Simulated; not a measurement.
The cell of ReGe2S4 is invented: species swapped into a database cell of Ca2SnS4 (Cmmm, No. 65), with Ge on the Ca sites and Re on the Sn sites. Lengths were set from tabulated atomic sizes, so they are only a guess.

```
Re Ge S
1.0
     3.90195   -5.40879    0.00000
     3.90195    5.40879    0.00000
     0.00000    0.00000    3.69469
Re Ge S
1 2 4
Cartesian
  0.0000 0.0000 0.0000
  1.9510 -2.7044 1.8473
  1.9510 2.7044 1.8473
  3.9019 2.9305 0.0000
  3.9019 -2.9305 0.0000
  1.6960 0.0000 1.8473
  6.1079 0.0000 1.8473
```

Method: DFT PBE, scalar-relativistic, plane waves, PAW. Cutoff 420 eV, Gaussian smearing, Γ-centred meshes. Cell and atoms relax first on a coarse mesh, the cell is then made exact in the group found at 0.06 to 0.08 Å, and last on a converged mesh; the steps can't lower the symmetry of their start. Collinear spin, starting moments Re 1.0 μB.

A guess keeps its type if space group and coordination stay and the shape of the cell changes little (axis ratios within about 15 %, angles within 6°); the volume may change.

Question: Does it keep its structure type, or change into something else?

Answer: It keeps its type. The symmetry stays Cmmm (No. 65). The volume per atom shrinks by 7.3 %, from 22.3 to 20.7 Å³. The shortest distance goes from 2.48 Å (Re–S) to 2.42 Å (Re–S). Counting neighbours within 15 % of an atom's shortest distance, the start has Ge 6, Re 6, S 4/5 and the end Ge 6, Re 6, S 4/5.

Formation energies are uncorrected and refer to the elements' standard structures at the same level.

Question: At what energy does it end?

Answer: −0.20 eV/atom. Whether it is stable depends on the other phases of the system, which aren't compared here.

The last run used collinear spin, a 6×6×8 mesh (in the run's order of axes) for its 7-atom cell and Gaussian smearing of 0.10 eV. Spin–orbit coupling, which can matter for Re, is left out. The reference form of S is held partly by dispersion forces, which this level lacks. The magnetic state reached may not be the lowest. A later test with randomly moved atoms led to a structure 9 meV/atom lower, so this end is a saddle point or a shallow minimum.

In counts of neighbours, a slash parts the counts of unlike sites.

Cost: of two of the runs behind this (PBE cell relaxation; inputs of 7 atoms), the shorter needed 19 s of wall time and the longer 3 min, on one thread of Intel Xeon 6975P-C (Granite Rapids). Launch command: `dft run input.yaml --threads 1 --pin off --max-ram 2560MiB --backend cpu --events-out ev --progress --plain --runs-dir out`. The hosts were shared, so the times are rough. The program was a development build.
